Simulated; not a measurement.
Single point with r2SCAN, no spin polarisation. Cutoff 500 eV, PAW datasets, 5×5×3 Γ-centred k mesh, fermi-dirac filling (width 0.0192 eV).

Computed maps in the lattice plane spanned by a (left to right, 3.53 Å, 11 points from zero) and c (bottom to top, 8.23 Å, 25 points from zero), 90° apart, at height 0.000 along b. The fields are smooth PAW ones with compensation charges, not the true ones near nuclei.

Valence density. Digits on a logarithmic scale: 0 up to 0.03 e/Å³, each further digit a factor of 1.6, 9 from 1.3 e/Å³ up:
```
55555555555
44555445554
23454444543
22455445542
23455445543
44555555554
44555555554
44555445554
44554224554
44553223554
45554224555
55555445555
55555555555
98655555568
99955445599
99964444699
99964444699
99755555579
76555555556
55555555555
45554334555
45553223555
45553223555
45554334555
55555555555
```

Question: The cell is TiAl$_{3}$. Which atoms lie within 0.2 Å of this plane, and where (fractions of a and c)?

Answer: Al at (0.00, 0.85), Al at (0.50, 0.10), Ti at (0.00, 0.35), Al at (0.50, 0.60). The whole cell:
```xyz
16
Lattice="0.0000 3.5268 0.0000 8.0447 -1.7634 0.0000 1.6941 0.0000 -8.0529" Properties=species:S:1:pos:R:3 pbc="T T T"
Al    1.4384    0.0000   -6.8377
Al    7.1337    1.7634   -5.2296
Al    0.1679    1.7634   -0.7980
Al    5.6312    1.7634   -7.6479
Ti    0.5914    0.0000   -2.8113
Al    5.2077    0.0000   -5.6346
Al    2.8582    0.0000   -4.0265
Ti    7.5572    0.0000   -7.2428
Al    4.3607    0.0000   -1.6082
Al    3.2817    1.7634   -6.0397
Al    1.0149    1.7634   -4.8245
Ti    4.7842    1.7634   -3.6214
Al    2.4770    1.7634   -2.2146
Al    6.7101    0.0000   -3.2163
Ti    2.0112    0.0000    0.0000
Al    6.2866    1.7634   -1.2031
```

Origin: a known structure type with other elements, at an estimated volume, so it need not be a known compound. Caveats: the k mesh is coarse if the cell is a metal; atoms or cell far from equilibrium.

Run time: the run behind this (16 atoms in its input) took 5.3 min of wall time on one thread (processor not recorded). The program was a development build.
